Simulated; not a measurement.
**Relaxation: BaCrO3**

input.yaml:

```yaml
crystal:
  lattice:
    - [-3.93049153, 0.0, 0.0]
    - [0.0, -5.59775277, 5.61501667]
    - [0.0, 2.79887639, 2.80750833]
  atoms:
    - { symbol: Ba, position: [0.0, 0.0, 0.0] }
    - { symbol: Ba, position: [0.0, 0.5, 0.0] }
    - { symbol: Cr, position: [0.5, 0.25395, 0.5079], spin: 3.0 }
    - { symbol: Cr, position: [0.5, 0.75395, 0.5079], spin: -3.0 }
    - { symbol: O, position: [0.0, 0.24605, 0.4921] }
    - { symbol: O, position: [0.0, 0.74605, 0.4921] }
    - { symbol: O, position: [0.5, 0.496855, 0.50251] }
    - { symbol: O, position: [0.5, 0.996855, 0.50251] }
    - { symbol: O, position: [0.5, 0.251255, 0.99371] }
    - { symbol: O, position: [0.5, 0.751255, 0.99371] }
kpoints:
  mp_grid: { grid: [5, 3, 5], shift: [0, 0, 0] }
magnetization:
  spin_polarized: true
scf:
  occupations: { method: fermi_dirac }
  lower_state_search: "off"
hamiltonian:
  pseudopotentials: { kind: paw }
  xc: r2scan
basis:
  ecutwfc: 500
  fft_grid_basis: typed
relax:
  max_steps: 60
  f_tol: 0.03
output:
  forces: true
  stress: true
  eigenvalues: true
  populations: true
  elf: true
  write_potential: true
  volumetric_format: npy
  dos:
    e_range: [-12, 8]
    de: 0.05
    projected: { site_lists: { Ba: [Ba], Cr: [Cr], O: [O] } }
  bader: false
checkpoint:
  read: saved_state
```

Run with:

```bash
dft run input.yaml --threads 2 --pin off --max-ram 4096MiB --backend cpu --events-out ev --progress --plain --runs-dir out
```

Origin of the cell: a known structure type with other elements, at an estimated volume, so it need not be a known compound.

The smearing width isn't typed, so it takes its default of 0.1 eV.

The saved state is a converged single point of the same cell, with its larger moments on Cr3 up, Cr4 down.

Steps:

| step | ΔF (meV/atom) | max force component (eV/Å) | SCF iterations | step was |
| --- | --- | --- | --- | --- |
| 1 | 0.0 | 0.238 | 12 | accepted |
| 2 | -0.7 | 0.179 | 8 | accepted |
| 3 | -1.2 | 0.081 | 7 | accepted |
| 4 | -1.3 | 0.073 | 7 | accepted |
| 5 | -1.5 | 0.081 | 8 | accepted |
| 6 | -1.7 | 0.078 | 8 | accepted |
| 7 | -1.8 | 0.058 | 8 | accepted |
| 8 | -1.9 | 0.014 | 7 | accepted |
| 9 | -1.9 | 0.014 | 5 | accepted |

Step 1, with forces in eV/Å:

```xyz
10
Lattice="-3.930 0.000 0.000 0.000 -5.598 5.615 0.000 2.799 2.808" Properties=species:S:1:pos:R:3:forces:R:3 pbc="T T T" step=1
Ba    0.000    0.000    0.000    0.000    0.002    0.061
Ba    0.000   -2.799    2.808    0.000    0.002    0.060
Cr   -1.965    0.000    2.852    0.000    0.032   -0.008
Cr   -1.965   -2.799    5.659    0.000    0.032   -0.008
O     0.000    0.000    2.763    0.000   -0.017    0.238
O     0.000   -2.799    5.571    0.000   -0.017    0.238
O    -1.965   -1.375    4.201    0.000    0.032   -0.120
O    -1.965   -4.174    7.008    0.000    0.032   -0.120
O    -1.965    1.375    4.201    0.000   -0.049   -0.171
O    -1.965   -1.424    7.008    0.000   -0.049   -0.171
```

Step 2, with forces in eV/Å:

```xyz
10
Lattice="-3.930 0.000 0.000 0.000 -5.598 5.615 0.000 2.799 2.808" Properties=species:S:1:pos:R:3:forces:R:3 pbc="T T T" step=2
Ba    0.000    0.001    0.026    0.000    0.000   -0.172
Ba    0.000   -2.798    2.833    0.000    0.000   -0.172
Cr   -1.965    0.000    2.839    0.000    0.030    0.179
Cr   -1.965   -2.799    5.647    0.000    0.030    0.179
O     0.000   -0.002    2.788    0.000    0.000    0.022
O     0.000   -2.801    5.595    0.000    0.000    0.022
O    -1.965   -1.377    4.183    0.000   -0.020   -0.002
O    -1.965   -4.176    6.991    0.000   -0.020   -0.002
O    -1.965    1.378    4.180    0.000   -0.010   -0.026
O    -1.965   -1.420    6.987    0.000   -0.011   -0.026
```

Step 3, with forces in eV/Å:

```xyz
10
Lattice="-3.930 0.000 0.000 0.000 -5.598 5.615 0.000 2.799 2.808" Properties=species:S:1:pos:R:3:forces:R:3 pbc="T T T" step=3
Ba    0.000    0.001    0.009    0.000   -0.001   -0.029
Ba    0.000   -2.798    2.817    0.000   -0.002   -0.028
Cr   -1.965    0.000    2.847    0.000    0.029    0.082
Cr   -1.965   -2.799    5.654    0.000    0.029    0.082
O     0.000   -0.002    2.791    0.000   -0.001    0.021
O     0.000   -2.801    5.599    0.000   -0.001    0.021
O    -1.965   -1.381    4.186    0.000    0.029   -0.026
O    -1.965   -4.179    6.994    0.000    0.029   -0.026
O    -1.965    1.382    4.183    0.000   -0.056   -0.049
O    -1.965   -1.417    6.990    0.000   -0.056   -0.049
```

Step 4, with forces in eV/Å:

```xyz
10
Lattice="-3.930 0.000 0.000 0.000 -5.598 5.615 0.000 2.799 2.808" Properties=species:S:1:pos:R:3:forces:R:3 pbc="T T T" step=4
Ba    0.000    0.001    0.006    0.000    0.000    0.006
Ba    0.000   -2.798    2.813    0.000    0.001    0.005
Cr   -1.965    0.001    2.849    0.000    0.030    0.073
Cr   -1.965   -2.798    5.656    0.000    0.030    0.072
O     0.000   -0.002    2.794    0.000   -0.004   -0.004
O     0.000   -2.801    5.601    0.000   -0.004   -0.004
O    -1.965   -1.380    4.186    0.000    0.022   -0.027
O    -1.965   -4.179    6.994    0.000    0.022   -0.027
O    -1.965    1.381    4.182    0.000   -0.049   -0.048
O    -1.965   -1.418    6.989    0.000   -0.049   -0.048
```

Step 5, with forces in eV/Å:

```xyz
10
Lattice="-3.930 0.000 0.000 0.000 -5.598 5.615 0.000 2.799 2.808" Properties=species:S:1:pos:R:3:forces:R:3 pbc="T T T" step=5
Ba    0.000    0.001    0.004    0.000    0.002    0.034
Ba    0.000   -2.798    2.811    0.000    0.002    0.034
Cr   -1.965    0.003    2.854    0.000    0.040    0.081
Cr   -1.965   -2.796    5.662    0.000    0.041    0.081
O     0.000   -0.002    2.796    0.000   -0.018   -0.043
O     0.000   -2.800    5.604    0.000   -0.018   -0.043
O    -1.965   -1.376    4.185    0.000   -0.015   -0.035
O    -1.965   -4.175    6.993    0.000   -0.016   -0.035
O    -1.965    1.374    4.177    0.000   -0.009   -0.037
O    -1.965   -1.425    6.985    0.000   -0.009   -0.037
```

Step 6, with forces in eV/Å:

```xyz
10
Lattice="-3.930 0.000 0.000 0.000 -5.598 5.615 0.000 2.799 2.808" Properties=species:S:1:pos:R:3:forces:R:3 pbc="T T T" step=6
Ba    0.000    0.001    0.004    0.000    0.013    0.059
Ba    0.000   -2.798    2.811    0.000    0.014    0.058
Cr   -1.965    0.008    2.866    0.000    0.028    0.056
Cr   -1.965   -2.791    5.674    0.000    0.027    0.057
O     0.000   -0.002    2.797    0.000   -0.027   -0.078
O     0.000   -2.801    5.604    0.000   -0.027   -0.078
O    -1.965   -1.371    4.182    0.000   -0.056   -0.026
O    -1.965   -4.170    6.989    0.000   -0.055   -0.027
O    -1.965    1.364    4.168    0.000    0.042   -0.011
O    -1.965   -1.435    6.975    0.000    0.042   -0.011
```

Step 7, with forces in eV/Å:

```xyz
10
Lattice="-3.930 0.000 0.000 0.000 -5.598 5.615 0.000 2.799 2.808" Properties=species:S:1:pos:R:3:forces:R:3 pbc="T T T" step=7
Ba    0.000    0.002    0.008    0.000    0.010    0.043
Ba    0.000   -2.797    2.815    0.000    0.009    0.043
Cr   -1.965    0.011    2.873    0.000    0.012    0.023
Cr   -1.965   -2.788    5.680    0.000    0.013    0.022
O     0.000   -0.003    2.794    0.000   -0.022   -0.058
O     0.000   -2.802    5.601    0.000   -0.022   -0.058
O    -1.965   -1.371    4.180    0.000   -0.043   -0.018
O    -1.965   -4.170    6.987    0.000   -0.044   -0.016
O    -1.965    1.361    4.163    0.000    0.043    0.010
O    -1.965   -1.438    6.970    0.000    0.043    0.009
```

Step 9, with forces in eV/Å:

```xyz
10
Lattice="-3.930 0.000 0.000 0.000 -5.598 5.615 0.000 2.799 2.808" Properties=species:S:1:pos:R:3:forces:R:3 pbc="T T T" step=9
Ba    0.000    0.003    0.014    0.000    0.005   -0.001
Ba    0.000   -2.796    2.822    0.000    0.008   -0.004
Cr   -1.965    0.013    2.876    0.000   -0.007   -0.003
Cr   -1.965   -2.786    5.683    0.000   -0.013    0.002
O     0.000   -0.006    2.788    0.000    0.008    0.000
O     0.000   -2.805    5.595    0.000    0.008   -0.001
O    -1.965   -1.373    4.176    0.000   -0.004    0.014
O    -1.965   -4.172    6.984    0.000    0.001    0.008
O    -1.965    1.363    4.163    0.000   -0.005   -0.008
O    -1.965   -1.436    6.970    0.000   -0.001   -0.006
```

| Property | Result |
| --- | --- |
| Free energy lowered by | 1.9 meV/atom |
| Final pressure | -3.58 GPa |
| Relaxation steps listed | 9 |
| Site moments at the end (small spheres, which read low) | Cr3 +1.7, Cr4 -1.7 μB |
| Total moment | 0.00 μB |

Caveats: the SCF threshold is looser than advised for a stress; the k mesh is coarse if the cell is a metal; the relaxation held the start's symmetry, so the end may be a saddle point.

It ran for 510 s of wall time on 2 CPU thread(s) of a shared host, from a saved density.
